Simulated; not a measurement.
Computed with an electronic-structure code, DFT PBE, scalar-relativistic, plane waves, PAW. All cells share a 420 eV cutoff and Γ-centred k meshes spaced at most about 0.3 Å⁻¹ (about 0.25 or finer for metals, 2π included). Spin is collinear.

Each guess is relaxed in cell and atoms at zero pressure, on a coarse mesh first where it starts far from rest and then on a converged one. The steps can't lower the symmetry of the start, but it can rise. Energies are static (0 K, no zero-point motion).

Two unrelaxed guesses for ZnCrC4N4:

Guess 1. (collinear spin from parallel moments)

```
CELL_PARAMETERS angstrom
5.90687 0.00000 0.00000
0.00000 5.90687 0.00000
0.00000 0.00000 5.90687
ATOMIC_POSITIONS crystal
Zn 0.50000 0.50000 0.50000
Cr 0.00000 0.00000 0.00000
C 0.18942 0.18942 0.18942
C 0.18942 0.81058 0.81058
C 0.81058 0.18942 0.81058
C 0.81058 0.81058 0.18942
N 0.30378 0.30378 0.30378
N 0.30378 0.69622 0.69622
N 0.69622 0.30378 0.69622
N 0.69622 0.69622 0.30378
```

Guess 2. (collinear spin from parallel moments)

```
CELL_PARAMETERS angstrom
7.23653 0.00000 0.00000
0.00000 7.23653 0.00000
0.00000 0.00000 3.58760
ATOMIC_POSITIONS crystal
Zn 0.00000 0.00000 0.00000
Cr 0.50000 0.50000 0.00000
C 0.18732 0.81268 0.00000
C 0.81268 0.18732 0.00000
C 0.18732 0.18732 0.00000
C 0.81268 0.81268 0.00000
N 0.30164 0.69836 0.00000
N 0.69836 0.30164 0.00000
N 0.30164 0.30164 0.00000
N 0.69836 0.69836 0.00000
```

Question: Where do they end, and which end is lower?

Answer: Guess 1 ends lower, by 18 meV/atom. Guess 1: P-43m at 20.6 Å³/atom → P-43m at 21.5 Å³/atom; Guess 2: P4/mmm at 18.8 Å³/atom → P4/mmm at 28.3 Å³/atom. The shortest distance is 1.17 Å (C–N) in the end of guess 1 and 1.17 Å (C–N) in the end of guess 2. End of guess 1. Conventional cell: a = 5.991 Å. Zn has 4 N at 1.96 Å; Cr is surrounded by 4 C at 2.06 Å; around C lie 1 N at 1.17 Å and 1 Cr at 2.06 Å; N has 1 C at 1.17 Å and 1 Zn at 1.96 Å. End of guess 2. Conventional cell: a = 7.475 Å, c = 5.071 Å. Zn is surrounded by 4 C at 2.12 Å; Cr has 4 N at 1.99 Å; C is surrounded by 1 N at 1.17 Å and 1 Zn at 2.12 Å; N is surrounded by 1 C at 1.17 Å and 1 Cr at 1.99 Å.

Ends held by symmetry can be saddle points. Even the lowest of the cells shown lies +0.37 eV/atom against the elements. The k mesh leaves some 4 meV/atom of noise in the energy of each metallic cell. No dispersion correction is applied, so the spacing and binding between layers, chains or molecules are poorly described (P4/mmm), and this can change margins and order among such cells. In such compounds of Cr a zero gap at this level may well be an artefact, since no Hubbard U is applied. Another magnetic order may lie lower. Some types were kept out of the candidates beforehand, so the set may lack a known form.
